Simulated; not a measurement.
**WO3 (ReO3 type): a single-point run**

The task is a single-point run on WO3 (ReO3 type). The structure is shown as the input types it.

Program: an electronic-structure code. Level of theory: DFT PBE, scalar-relativistic, plane waves, PAW. These are calculated values, not measurements.

### 1 The structure to begin with

It takes space group Pm-3m (No. 221, cubic). Conventional cell: a = 3.826 Å, b = 3.826 Å, c = 3.826 Å, α = 90.00°, β = 90.00°, γ = 90.00°. Around W (site symmetry m-3m) lie 6 O at 1.91 Å. O (site symmetry 4/mmm) has 2 W at 1.91 Å in its first shell of neighbours.

Structure file:

```cif
data_structure
_symmetry_space_group_name_H-M 'Pm-3m'
_symmetry_Int_Tables_number 221
_cell_length_a 3.8262
_cell_length_b 3.8262
_cell_length_c 3.8262
_cell_angle_alpha 90.000
_cell_angle_beta 90.000
_cell_angle_gamma 90.000
_cell_volume 56.01
loop_
_atom_site_label
_atom_site_type_symbol
_atom_site_symmetry_multiplicity
_atom_site_Wyckoff_symbol
_atom_site_fract_x
_atom_site_fract_y
_atom_site_fract_z
_atom_site_occupancy
W1 W 1 a 0.00000 0.00000 0.00000 1
O1 O 3 d 0.50000 0.00000 0.00000 1
```

### 2 The calculation

The input, input.yaml:

```yaml
crystal:
  lattice:
    - [3.8261531403, 0.0, 0.0]
    - [0.0, 3.8261531403, 0.0]
    - [0.0, 0.0, 3.8261531403]
  atoms:
    - { symbol: W, position: [0.0, 0.0, 0.0] }
    - { symbol: O, position: [0.5, 0.0, 0.0] }
    - { symbol: O, position: [0.0, 0.0, 0.5] }
    - { symbol: O, position: [0.0, 0.5, 0.0] }
basis:
  ecutwfc: 420
  ecutrho_ratio: 4
kpoints:
  mp_grid: { grid: [8, 8, 8] }
hamiltonian:
  xc: pbe
scf:
  occupations: { method: fixed }
  max_iter: 75
output:
  forces: true
  stress: true
```

Command:

```sh
> dft run input.yaml --threads 2 --pin off --max-ram 2662MiB --backend cpu --events-out ev --progress --plain --runs-dir out
```

**Question.** How will this run end, and is anything wrong with its input?

The run converged and reported no error. That alone doesn't make the input a sound one.

Fixed occupations are right only where a gap separates filled from empty bands at every k-point. This system has one (0.63 eV on the mesh), so they are sound here.

The occupations need no remedy; a run with other occupations serves as a check.

Timing: of two timed runs behind this (inputs of 4 atoms), the shorter took 0.93 s of wall time and the longer 1.1 s, on 2 threads of Arm Neoverse V2. For example: PBE single point, 1.1 s. The hosts were shared, so the times are rough. The program was a development build.
